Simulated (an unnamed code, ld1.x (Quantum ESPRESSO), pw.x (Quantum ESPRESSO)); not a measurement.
erbium (Er): does the PAW potential hold in the solid?

erbium (Er), PAW, made with ld1.x (Quantum ESPRESSO) 7.5 (LDA (PW92), scalar-relativistic). Core [Kr] 4d10, reference 4f12 5s2 5p6 5d0 6s2 6p0. Waves: 5s (bound): rcut 1.75, rcutus 2.20 bohr; 6s (bound): rcut 1.75, rcutus 2.20 bohr; 5p (bound): rcut 2.05, rcutus 2.80 bohr; 6p (bound, empty): rcut 2.05, rcutus 2.80 bohr; 5d (bound, empty): rcut 2.25, rcutus 2.85 bohr; 5d channel at 1.55 Ry: rcut 2.25, rcutus 2.85 bohr; 4f (bound): rcut 1.15, rcutus 1.50 bohr; 4f channel at 2.65 Ry: rcut 1.15, rcutus 1.50 bohr. Local part: all-electron potential smoothed inside 2.15 bohr (lloc = -1). Core correction: Bessel-smoothed model core inside 0.85 bohr. Augmentation charge: BESSEL, radius 1.15 bohr.

Crystal test: bcc Er in pw.x 7.5, no spin, 12³ k-points, Fermi–Dirac smearing 0.01 Ry, cutoffs 170/900 Ry. The lattice is a test structure that the element need not adopt, and mesh and smearing are coarse. Spin polarisation and strong correlation are left out, which matters for this element.

pw.x input:

```
&control
  calculation='scf', prefix='x', pseudo_dir='./', outdir='./tmp', tstress=.true., disk_io='low'
/
&system
  ibrav=0, nat=1, ntyp=1, ecutwfc=170, ecutrho=900, nbnd=20,
  occupations='smearing', smearing='fd', degauss=0.01
/
&electrons
  conv_thr=1e-09, mixing_beta=0.4, electron_maxstep=70
/
ATOMIC_SPECIES
Er 1.0 Er.UPF
CELL_PARAMETERS angstrom
  -1.92956974 1.92956974 1.92956974
  1.92956974 -1.92956974 1.92956974
  1.92956974 1.92956974 -1.92956974
ATOMIC_POSITIONS crystal
Er 0.0000 0.0000 0.0000
K_POINTS automatic
12 12 12 0 0 0
```

```bash
pw.x < Er.scf.in > Er.scf.out
```

**Question.** How does the run end?

**Answer.** Failed (cdiaghg: S matrix not positive definite). The atomic test gives a lowest overlap eigenvalue of -10.16 in the d channel. The ghost test of this file was not conclusive. Its overlap operator is not positive definite. Atomic configuration tests: test run stopped at test 3 of 9 (negative rho), 1 before it not solved. The logarithmic derivative shows an extra or strongly shifted pseudo pole above the reference energy (p near 1.83 Ry). The log shows:

```
Message from routine setup:
     using ibrav=0 with symmetry is DISCOURAGED, use correct ibrav instead
     lattice parameter (alat)  =       6.3157  a.u.
     unit-cell volume          =     193.9269 (a.u.)^3
     number of electrons       =        22.00
     number of Kohn-Sham states=           20
     kinetic-energy cutoff     =     170.0000  Ry
     charge density cutoff     =     900.0000  Ry
     scf convergence threshold =      1.0E-09
     Exchange-correlation= SLA  PW   NOGX NOGC
     number of k points=    72  Fermi-Dirac smearing, width (Ry)=  0.0100
     iteration #  1     ecut=   170.00 Ry     beta= 0.40
     Error in routine cdiaghg (65):
     S matrix not positive definite
```
